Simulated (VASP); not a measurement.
# Te2W (Fm-3m) in VASP: a series of runs, part 2 of 2

VASP 6.6.1. Earlier steps stand in the parts before.

## (3) Electric field gradients, PBE

INCAR

```
PREC = Accurate
ENCUT = 520
EDIFF = 1E-8
ISMEAR = -1
SIGMA = 0.08
LREAL = F
LASPH = T
NELM = 100
ALGO = Fast
ISIF = 2
LWAVE = F
LCHARG = F
GGA = PE
LEFG = T
NBANDS = 20
```

KPOINTS

```
Automatic mesh
0
Gamma
  9 9 9
```

POSCAR

```
Te2W
1.0
    0.0000000000      3.3287587870      3.3287587870
    3.3287587870      0.0000000000      3.3287587870
    3.3287587870      3.3287587870      0.0000000000
W Te
1 2
Direct
    0.0000000000      0.0000000000      0.0000000000
    0.2500000000      0.2500000000      0.2500000000
    0.7500000000      0.7500000000      0.7500000000
```

Potentials or basis: VASP PAW PBE potentials, release 64 (W_sv, Te).

Launch:

```bash
> cat potpaw_PBE.64/W_sv/POTCAR potpaw_PBE.64/Te/POTCAR > POTCAR
> mpirun -np 1 vasp_std > vasp.out
```

OUTCAR:

```text
PREC = Accurate
   ENCUT = 520
   EDIFF = 1E-8
   ISMEAR = -1
   LREAL = F
   LASPH = T
   NELM = 100
   ISIF = 2
   GGA = PE

 ion  position               nearest neighbor table
   1  0.000  0.000  0.000-   3 2.88   3 2.88   3 2.88   2 2.88   3 2.88   2 2.88   2 2.88   2 2.88

   2  0.250  0.250  0.250-   1 2.88   1 2.88   1 2.88   1 2.88   3 3.33   3 3.33   3 3.33   3 3.33
                             3 3.33   3 3.33
   3  0.750  0.750  0.750-   1 2.88   1 2.88   1 2.88   1 2.88   2 3.33   2 3.33   2 3.33   2 3.33
                             2 3.33   2 3.33

  LATTYP: Found a face centered cubic cell.
 ALAT       =     6.6575175740

  Lattice vectors:

 A1 = (   0.0000000000,   3.3287587870,   3.3287587870)
 A2 = (   3.3287587870,   0.0000000000,   3.3287587870)
 A3 = (   3.3287587870,   3.3287587870,   0.0000000000)

Analysis of symmetry for initial positions (statically):
=====================================================================
 Subroutine PRICEL returns:
 Original cell was already a primitive cell.

[... 751 lines left out ...]

 POSITION                                       TOTAL-FORCE (eV/Angst)
 -----------------------------------------------------------------------------------
      0.00000      0.00000      0.00000        -0.000000     -0.000000      0.000000
      1.66438      1.66438      1.66438        -0.000000     -0.000000     -0.000000
      4.99314      4.99314      4.99314         0.000000      0.000000      0.000000
 -----------------------------------------------------------------------------------
    total drift:                               -0.000000      0.000000      0.000000

  FREE ENERGIE OF THE ION-ELECTRON SYSTEM (eV)
  ---------------------------------------------------
  free  energy   TOTEN  =       -17.7107619895 eV

  energy  without entropy=      -17.6129883300  energy(sigma->0) =      -17.66187516

 Electric field gradients (V/A^2)
---------------------------------------------------------------------
 ion       V_xx      V_yy      V_zz      V_xy      V_xz      V_yz
---------------------------------------------------------------------
   1      -0.000    -0.000     0.000    -0.000    -0.000    -0.000
   2      -0.000     0.000    -0.000    -0.000    -0.000    -0.000
   3      -0.000    -0.000    -0.000    -0.000    -0.000    -0.000
---------------------------------------------------------------------

 Electric field gradients after diagonalization (V/A^2)
 (convention: |V_zz| > |V_xx| > |V_yy|)
----------------------------------------------------------------------
 ion       V_xx      V_yy      V_zz     asymmetry (V_yy - V_xx)/ V_zz
----------------------------------------------------------------------
   1       0.000     0.000    -0.000       0.000
   2       0.000     0.000    -0.000       0.000
   3       0.000     0.000    -0.000       0.000
----------------------------------------------------------------------

           NMR quadrupolar parameters

 Cq : quadrupolar parameter    Cq=e*Q*V_zz/h
 eta: asymmetry parameters     (V_yy - V_xx)/ V_zz
 Q  : nuclear electric quadrupole moment in mb (millibarn)
----------------------------------------------------------------------
 ion       Cq(MHz)       eta       Q (mb)
----------------------------------------------------------------------
   1      -0.000       0.000       1.000
   2      -0.000       0.000       1.000
   3      -0.000       0.000       1.000
----------------------------------------------------------------------
```

OSZICAR:

```text
N       E                     dE             d eps       ncg     rms          rms(c)
DAV:   1     0.180061819924E+03    0.18006E+03   -0.12047E+04  1400   0.122E+03
DAV:   2    -0.950969063999E+01   -0.18957E+03   -0.18476E+03  1668   0.308E+02
DAV:   3    -0.179361501686E+02   -0.84265E+01   -0.82624E+01  1732   0.589E+01
[... 12 lines left out ...]
RMM:  16    -0.177107619987E+02    0.39586E-06   -0.41608E-07  1765   0.573E-03    0.727E-04
RMM:  17    -0.177107620180E+02   -0.19298E-07   -0.14440E-07  1848   0.284E-03    0.193E-03
RMM:  18    -0.177107620358E+02   -0.17836E-07   -0.80336E-09  1098   0.711E-04    0.313E-03
RMM:  19    -0.177107619959E+02    0.39964E-07   -0.34822E-09   953   0.482E-04    0.658E-04
RMM:  20    -0.177107619895E+02    0.64188E-08   -0.11128E-09   852   0.263E-04
   1 F= -.17710762E+02 E0= -.17661875E+02  d E =-.977737E-01
```

stdout:

```text
POSCAR found type information on POSCAR W Te
 POSCAR found :  2 types and       3 ions
 scaLAPACK will be used
 LDA part: xc-table for (Slater+PW92), standard interpolation
 POSCAR, INCAR and KPOINTS ok, starting setup
 FFT: planning ... GRIDC
 FFT: planning ... GRID_SOFT
 FFT: planning ... GRID
 WAVECAR not read
 entering main loop
WARNING in EDDRMM: call to ZHEGV failed, returncode =   8  4     18
 num prob RMM:  20    -0.177107619895E+02    0.64188E-08   -0.11128E-09   852   0.263E-04
ion   1

ion   2

ion   3
```

Run time: 2.1 min. Hardware: 1 thread of Intel Xeon Platinum 8375C at 2.90GHz (Ice Lake), shared host; peak memory 0.23 GiB.

Results:

```
Free energy            : -17.7108 eV
Pressure               : 0.0 GPa
Band gap on the k mesh : none (metal or under the smearing width)
```

Levels at points of the mesh, in eV from the Fermi level:
```tsv
k point	band 10	band 11	band 12	band 13	band 14	band 15	band 16	band 17
(0.00, 0.00, 0.00)	-0.70	-0.70	0.01	0.01	0.01	3.19	3.19	3.19
```

Electric field gradients, principal values (V/Å²):
```tsv
atom	Vxx	Vyy	Vzz
1 W	0.000	0.000	0.000
2 Te	0.000	0.000	0.000
3 Te	0.000	0.000	0.000
```

Spin-orbit coupling is left out, which matters for the levels of Te, W.

## (4) Electric field gradients, PBE

INCAR

```
SYSTEM = Te2W
PREC = Accurate
ENCUT = 520
EDIFF = 1E-8
ISMEAR = -1
SIGMA = 0.08
LREAL = .False.
LASPH = .True.
NELM = 100
ALGO = Fast
ISIF = 2
LWAVE = .False.
LCHARG = .False.
GGA = PE
LEFG = .True.
NBANDS = 20
```

KPOINTS

```
Automatic mesh
0
Gamma
  9 9 9
  0 0 0
```

POSCAR is that of step 3.

Potentials or basis: VASP PAW PBE potentials, release 64 (W_sv, Te).

Launch:

```bash
> cat potpaw_PBE.64/W_sv/POTCAR potpaw_PBE.64/Te/POTCAR > POTCAR
> mpirun -np 1 vasp_std > vasp.out
```

OUTCAR:

```text
SYSTEM = Te2W
   PREC = Accurate
   ENCUT = 520
   EDIFF = 1E-8
   ISMEAR = -1
   LREAL = .False.
   LASPH = .True.
   NELM = 100
   ISIF = 2
   GGA = PE

 ion  position               nearest neighbor table
   1  0.000  0.000  0.000-   3 2.88   3 2.88   3 2.88   2 2.88   3 2.88   2 2.88   2 2.88   2 2.88

   2  0.250  0.250  0.250-   1 2.88   1 2.88   1 2.88   1 2.88   3 3.33   3 3.33   3 3.33   3 3.33
                             3 3.33   3 3.33
   3  0.750  0.750  0.750-   1 2.88   1 2.88   1 2.88   1 2.88   2 3.33   2 3.33   2 3.33   2 3.33
                             2 3.33   2 3.33

  LATTYP: Found a face centered cubic cell.
 ALAT       =     6.6575175740

[... 778 lines left out ...]
---------------------------------------------------------------------
 ion       V_xx      V_yy      V_zz      V_xy      V_xz      V_yz
---------------------------------------------------------------------
   1      -0.000    -0.000     0.000    -0.000    -0.000    -0.000
   2      -0.000     0.000    -0.000    -0.000    -0.000    -0.000
   3      -0.000    -0.000    -0.000    -0.000    -0.000    -0.000
---------------------------------------------------------------------

 Electric field gradients after diagonalization (V/A^2)
 (convention: |V_zz| > |V_xx| > |V_yy|)
----------------------------------------------------------------------
 ion       V_xx      V_yy      V_zz     asymmetry (V_yy - V_xx)/ V_zz
----------------------------------------------------------------------
   1       0.000     0.000    -0.000       0.000
   2       0.000     0.000    -0.000       0.000
   3       0.000     0.000    -0.000       0.000
----------------------------------------------------------------------

           NMR quadrupolar parameters

 Cq : quadrupolar parameter    Cq=e*Q*V_zz/h
 eta: asymmetry parameters     (V_yy - V_xx)/ V_zz
 Q  : nuclear electric quadrupole moment in mb (millibarn)
----------------------------------------------------------------------
 ion       Cq(MHz)       eta       Q (mb)
----------------------------------------------------------------------
   1      -0.000       0.000       1.000
   2      -0.000       0.000       1.000
   3      -0.000       0.000       1.000
----------------------------------------------------------------------
```

Run time: 2.3 min. Hardware: 1 thread of Intel Xeon Platinum 8375C at 2.90GHz (Ice Lake), shared host; peak memory 0.23 GiB.

Results:

| Quantity | Value |
| --- | --- |
| Free energy | -17.7108 eV |
| Pressure | 0.0 GPa |
| Band gap on the k mesh | none (metal or under the smearing width) |

Levels at points of the mesh, in eV from the Fermi level:
```tsv
k point	band 9	band 10	band 11	band 12	band 13	band 14	band 15	band 16	band 17	band 18
(0.00, 0.00, 0.00)	-5.11	-0.70	-0.70	0.01	0.01	0.01	3.19	3.19	3.19	3.80
```

Electric field gradients, principal values (V/Å²):
| atom | Vxx | Vyy | Vzz |
| --- | --- | --- | --- |
| 1 W | 0.000 | 0.000 | 0.000 |
| 2 Te | 0.000 | 0.000 | 0.000 |
| 3 Te | 0.000 | 0.000 | 0.000 |
